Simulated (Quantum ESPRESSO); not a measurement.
Runs of Quantum ESPRESSO 7.5 on CuO. It takes space group P4/nmm (No. 129, tetragonal). Conventional cell: a = 3.175 Å, b = 3.175 Å, c = 4.650 Å, α = 90.00°, β = 90.00°, γ = 90.00°. Cu (site symmetry -4m2) has 4 O at 2.02 Å and 4 Cu at 2.25 Å as nearest neighbours. Around O (site symmetry 4mm) lie 4 Cu at 2.02 Å. The cell was built by a generator and needn't be a form met in nature.

```csv
task,level,potentials or basis,cutoff (eV),form of the LDA correlation,gap on the mesh (eV),pressure (GPa),largest force (eV/Å)
band structure,PBE,unnamed-code NC SR PBE,1252,-,none,16.9,0.90
single point,PBE,SSSP 1.3 efficiency PBE,748,-,none,16.8,0.88
band structure,PBEsol,GBRV 1.5 PBEsol,762,-,none,(c),(b)
band structure,LDA,GBRV 1.5 LDA,762,PZ81,none,4.6,(a)
```

Alike in all rows: no spin polarisation; cell as given; k mesh 8 × 8 × 6; smearing fermi-dirac 0.05 eV.

Task: Estimate the missing entries.

Result: (a) 1.60; (b) 1.24; (c) 10.5.

Caveats: the run has no spin polarisation; semilocal functionals often make such compounds metallic where correlation or magnetic order opens a gap, which also shifts bond lengths; so large a pressure means that the cell lies far from this level's equilibrium, or that cutoff or potentials fall short (some runs); forces of over 1 eV/Å show positions far from the minimum, so gaps and moduli don't describe the material at rest (some runs); some levels on the path didn't converge (some runs).

A k mesh can miss the band edges.

A gap of «none» marks a metal or a gap under the smearing width.

Not every run made on this cell is shown here.

Wall-clock times with 4 atoms in the input: PBE single point, 51 s; PBEsol band structure, 3.2 min; LDA band structure, 3.3 min; PBE band structure, 5.3 min. They ran on one thread of Arm Neoverse V1 or Arm Neoverse V2. The times give a sense of scale, and aren't a controlled comparison. The hosts were shared, so the times are rough.
